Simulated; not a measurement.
An input:

```yaml
crystal:
  lattice:
    - [-2.7122877415, 3.1236444826, 1.3410373582]
    - [3.1236444826, -2.7122877415, 1.3410373582]
    - [1.9111470824, 1.9111470824, -0.5876367333]
  atoms:
    - { symbol: Rh, position: [0.0101195011, 0.9898804989, 0.0] }
    - { symbol: Rh, position: [0.7398804989, 0.2601195011, 0.5] }
hamiltonian:
  xc: blyp
  pseudopotentials:
    kind: paw
    paw:
      Rh: "pseudopotentials/Rh.paw"
basis:
  ecutwfc: 420
  fft_grid_basis: typed
kpoints:
  mp_grid: { grid: [20, 20, 19], shift: [0, 0, 0] }
magnetization:
  spin_polarized: false
scf:
  occupations: { method: fermi_dirac, width: 0.1 }
```

and its output:

```
Engine: dft, x86_64-unknown-linux-gnu
Pseudopotentials: kind: paw
Pseudopotential: Rh, paw, valence charge 17, recommended cutoff 420 eV (normal) 
Functional definition: BLYP
  parameter beta = 0.0042
  parameter a = 0.04918
  parameter b = 0.132
  parameter c = 0.2533
  parameter d = 0.349
  exchange = b88_x(beta = beta)
  correlation = lyp_c(a = a, b = b, c = c, d = d)
Crystal: 2 atoms, lattice volume = 31.325 Å³
Basis set: ecut = 420 eV, 637 PW (Γ), exchange–correlation on 60×60×40 points (8 copies of the dense FFT grid, shifted against one another)
Bands: 21, of which v1, the nominal top of the filled ones, is band 17 counted from 1 (16 counted from 0)
Symmetry: 4 space group operations
Space group: C2/c (ITA 15), of the structure as read, at distance tolerance 3.2e-5 Å
k-points: 2001 of 7600
Non-local potential: Rh, projectors of the file, l = 0: 3, l = 1: 2, l = 2: 2, l = 3: 1
PAW form: soft (Blöchl's): semilocal exchange-correlation on the pseudo side does not see the compensation charge
PAW frozen core: Rh, regenerated for the run's functional, and the local potential with it (the file was generated under x = pbe(κ = 0.804, μ = 0.2195149727645171), c = pbe(β = 0.06672455060314922))
PAW one-centre angular grid: Rh, 590 points (default); XC on 64 Gauss nodes
Initial density: superposition of atomic densities (neutral atoms: chi_scale 0, normalization atom), corrected by the library's trained network
Initial wavefunctions: pseudopotential atomic-orbital guess
Functional: x = b88, c = lyp
SCF iter   1: F=—  HF=-12834.010996 eV  |F-HF|=—  |Δ(HF+E_count)|=         —  Δρ=1.82e-2  dr2=8.97e-2  ethr=1.77e-3  ⟨swp⟩=4.8  Hψ=164090  notcnv=0
SCF iter   2: F=—  HF=-12833.995726 eV  |F-HF|=—  |Δ(HF+E_count)|=   1.53e-2  Δρ=8.64e-3  dr2=2.15e-2  ethr=2.64e-4  ⟨swp⟩=1.2  Hψ=58380  notcnv=0
SCF iter   3: F=—  HF=-12833.992502 eV  |F-HF|=—  |Δ(HF+E_count)|=   3.22e-3  Δρ=2.16e-3  dr2=1.17e-3  ethr=6.34e-5  ⟨swp⟩=2.0  Hψ=57354  notcnv=0
SCF iter   4: F=—  HF=-12833.992618 eV  |F-HF|=—  |Δ(HF+E_count)|=   1.16e-4  Δρ=4.32e-4  dr2=5.28e-5  ethr=3.45e-6  ⟨swp⟩=2.2  Hψ=60132  notcnv=0
SCF iter   5: F=—  HF=-12833.992639 eV  |F-HF|=—  |Δ(HF+E_count)|=   2.08e-5  Δρ=1.43e-4  dr2=6.00e-6  ethr=1.55e-7  ⟨swp⟩=2.5  Hψ=66582  notcnv=0
SCF iter   6: F=—  HF=-12833.992641 eV  |F-HF|=—  |Δ(HF+E_count)|=   2.32e-6  Δρ=3.87e-5  dr2=3.50e-7  ethr=1.76e-8  ⟨swp⟩=2.0  Hψ=58878  notcnv=0
SCF iter   7: F=-12833.992641 eV  HF=-12833.992641 eV  |F-HF|=1.12e-8  |Δ(HF+E_count)|=   1.38e-7  Δρ=1.04e-5  dr2=3.05e-8  ethr=2.94e-10  ⟨swp⟩=2.0  Hψ=84417  notcnv=0
SCF 1 converged in 7 iterations: F = -12833.992641 eV  dr2 = 3.05e-8
SCF converged after 7 iterations
Free energy (F): -12833.992641 eV
Harris-Foulkes:  -12833.992641 eV  (|F-HF|=1.12e-8)
Internal energy: -12833.890471 eV  (E = F + TS)
E sigma→0 (E₀):  -12833.941556 eV
Entropy (-TS):   -0.102171 eV (-51.085 meV/atom)
Fermi energy:    19.427543 eV
--- Per-component energies (eV) ---
  E_band       = -257.702696
  E_kinetic    = 1144.994809
  E_local      = -3546.357257  (includes V_loc(G=0)·N_el)
  E_nonlocal   = 710.948198
  E_hartree    = 1259.796723
  E_xc         = -436.083523
  E_vxc        = -545.769669  (∫ρ·V_xc dr)
  E_paw        = -7209.808139  (= ΣΔE_a)
  E_vpaw       = -541.118439  (= ΣTr[D̂ρ^β])
  E_aug_tail   = 0.001634  (compensation charges beyond the density's cutoff)
  E_ewald      = -4757.559059
  E_core_change = 0.176143  (= ΣΔE_core)
  E_smearing   = -0.102171  (= −TS)
  E_closure    = -0.000000  (closes the sum)
  Σ components = -12833.992641   (vs F -12833.992641, Δ=0.00e0)
```

Launched by

```sh
dft run input.yaml --threads 2 --pin off --max-ram 5120MiB --backend cpu --events-out ev --progress --plain --runs-dir out
```

On 2 threads of Intel(R) Xeon(R) Platinum 8488C (Sapphire Rapids) (shared host) this took about 18 s of wall time and 35 s of CPU time.
